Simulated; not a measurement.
This Mg5ZnTe6 structure is the end of a relaxation. The cell was found from a structure generator's guess, not taken from experiment.

Computed with DFT PBE, scalar-relativistic, plane waves, PAW. Cutoff 420 eV, Γ-centred mesh, Gaussian smearing, no spin polarisation.

```yaml
crystal:
  lattice:
    - [7.30882, 0.00000, 0.00000]
    - [-3.65441, 6.32963, 0.00000]
    - [0.00000, 0.00000, 6.82773]
  atoms:
    - { symbol: Mg, position: [0.00000, 0.00000, 0.50000] }
    - { symbol: Mg, position: [0.66667, 0.33333, 0.50000] }
    - { symbol: Mg, position: [0.33333, 0.66667, 0.50000] }
    - { symbol: Mg, position: [0.66667, 0.33333, 0.00000] }
    - { symbol: Mg, position: [0.33333, 0.66667, 0.00000] }
    - { symbol: Zn, position: [0.00000, 0.00000, 0.00000] }
    - { symbol: Te, position: [0.00000, 0.32989, 0.24691] }
    - { symbol: Te, position: [0.67011, 0.67011, 0.24691] }
    - { symbol: Te, position: [0.32989, 0.00000, 0.24691] }
    - { symbol: Te, position: [0.32989, 0.32989, 0.75309] }
    - { symbol: Te, position: [0.00000, 0.67011, 0.75309] }
    - { symbol: Te, position: [0.67011, 0.00000, 0.75309] }
```

Energies over the elements count from the elements' standard structures at the same level, with no fitted energy shifts.

**Question.** Find its symmetry and describe it.

**Answer.** P-31m (No. 162), with Mg and Zn ordered on nickel arsenide sites. Conventional cell: a = 7.309 Å, c = 6.828 Å. Mg on a site of symmetry -3m is surrounded by 6 Te at 2.97 Å and 2 Zn at 3.41 Å; Mg on a site of symmetry 32 has 6 Te at 3.00 Å and 2 Mg at 3.41 Å; Zn has 6 Te at 2.94 Å and 2 Mg at 3.41 Å; Te is surrounded by 1 Zn at 2.94 Å and 5 Mg at 2.97–3.00 Å; 1 more site not described.

**Question.** How far does it lie from the elements in energy?

**Answer.** −0.71 eV/atom.

**Question.** Is it a metal?

**Answer.** It can't be told: by band count a gap of 0.04 eV opens on the 6×6×6 mesh, less than the smearing, so the run treats the cell as a metal.

The last run used a 6×6×6 mesh for its 12-atom cell and Gaussian smearing of 0.10 eV. These runs have no spin–orbit coupling, which can matter for Te. The reference form of Te is held partly by dispersion forces, which this level lacks. Symmetry constrained the relaxation, so the result can be a saddle point. Another cell of Mg5ZnTe6 relaxed alike, in C2, lies 21 meV/atom lower, so this cell isn't the stable form at this level.

Wall time of the runs with 12 atoms in the input, where recorded: PBE single point, 13 s; PBE cell relaxation (3 runs), 2 to 8.8 min each. They ran on one thread of Arm Neoverse V2. Launch command: `dft run input.yaml --threads 1 --pin off --max-ram 2560MiB --backend cpu --events-out ev --progress --plain --runs-dir out`. The times give a sense of scale, and aren't a controlled comparison. The hosts were shared, so the times are rough. The program was a development build.
